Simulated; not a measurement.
Level of theory: DFT PBE, scalar-relativistic, plane waves, PAW. All cells share a 420 eV cutoff and Γ-centred k meshes spaced at most about 0.3 Å⁻¹ (about 0.25 or finer for metals, 2π included). No spin polarisation.

Temperature and zero-point effects are left out.

**Question.** Order these relaxed structures of Al₂InSb₃ by energy, lowest first, with the energy over the lowest of them.
A.

```cif
data_structure
_symmetry_space_group_name_H-M 'P3m1'
_symmetry_Int_Tables_number 156
_cell_length_a 4.4933
_cell_length_b 4.4933
_cell_length_c 11.0272
_cell_angle_alpha 90.000
_cell_angle_beta 90.000
_cell_angle_gamma 120.000
_cell_volume 192.81
loop_
_atom_site_label
_atom_site_type_symbol
_atom_site_symmetry_multiplicity
_atom_site_Wyckoff_symbol
_atom_site_fract_x
_atom_site_fract_y
_atom_site_fract_z
_atom_site_occupancy
Al1 Al 1 b 0.33333 0.66667 0.41109 1
Al2 Al 1 c 0.66667 0.33333 0.08823 1
In1 In 1 a 0.00000 0.00000 0.75167 1
Sb1 Sb 1 a 0.00000 0.00000 0.01113 1
Sb2 Sb 1 b 0.33333 0.66667 0.65454 1
Sb3 Sb 1 c 0.66667 0.33333 0.33333 1
```

B.

```cif
data_structure
_symmetry_space_group_name_H-M 'Pmmn:1'
_symmetry_Int_Tables_number 59
_cell_length_a 4.9440
_cell_length_b 5.8218
_cell_length_c 10.5926
_cell_angle_alpha 90.000
_cell_angle_beta 90.000
_cell_angle_gamma 90.000
_cell_volume 304.89
loop_
_atom_site_label
_atom_site_type_symbol
_atom_site_symmetry_multiplicity
_atom_site_Wyckoff_symbol
_atom_site_fract_x
_atom_site_fract_y
_atom_site_fract_z
_atom_site_occupancy
Al1 Al 2 a 0.00000 0.00000 0.08321 1
Al2 Al 2 a 0.00000 0.00000 0.78123 1
In1 In 2 a 0.00000 0.00000 0.43522 1
Sb1 Sb 2 b 0.50000 0.00000 0.22489 1
Sb2 Sb 2 b 0.50000 0.00000 0.62391 1
Sb3 Sb 2 b 0.50000 0.00000 0.93230 1
```

**Answer.** A (0 meV/atom), B (185 meV/atom). Forms: A P3m1; B Pmmn. Counting Sb atoms around Al and In (those within 1.25 times the shortest such distance or 1.15 times the sum of covalent radii, 1.27 where that leaves under three): A has Al 4, In 4; B has Al 6, In 6. Both come from invented guesses. The lowest form computed isn't among them: it has Al and In ordered on zinc blende sites, space group I-4m2 (No. 119), 32.1 Å³/atom and lies 6 meV/atom below the best shown.

Spin–orbit coupling, which can matter for Sb, is left out. Cells relaxed within their symmetry can be saddle points. Some candidate types were left out of the draw beforehand, so a known form may be missing.
